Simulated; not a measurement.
# Structures of AgAs₃: which is lowest?

Plane-wave DFT with scalar-relativistic PAW potentials, cutoff 420 eV, Γ-centred meshes chosen by cell and gap, Gaussian smearing with energies taken to zero width. Every cell was relaxed (cell and atoms) in a run of its own, within the symmetry of its start. Functional: PBE.

Relaxed structures (starts from databases or built by putting these elements on another compound's sites):
A. Pm-3m, 4 atoms in the computed cell, a = 4.270 Å; sites (symmetry × multiplicity) Ag m-3m × 1, As 4/mm.m × 3; start: built
B. P6_3/mmc, 8 atoms in the computed cell, a = 4.692 Å, c = 8.789 Å; sites (symmetry × multiplicity) Ag -6m2 × 2, As -6m2 × 2 + 3m. × 4; start: built

Task: Rank them by energy. Could pressure change the order?

Result:
| structure | group | E − E(lowest) (meV/atom) | V (Å³/atom) | gap on mesh (eV) |
| --- | --- | --- | --- | --- |
| A | Pm-3m | 0.0 | 19.46 | 0.00 |
| B | P6_3/mmc | 37 | 20.94 | 0.00 |

A is lowest, 37 meV/atom under B. The lowest is also the densest of these, so pressure wouldn't bring one of the others in at first order. Other structures may lie lower than all of these, and vibrations aren't counted.

Run times: of two timed runs behind this (PBE cell relaxation; inputs of 4 to 8 atoms), the shorter took 74 s of wall time and the longer 3.8 min, on one thread of Intel Xeon Platinum 8488C (Sapphire Rapids). The hosts were shared, and the program was a development build.
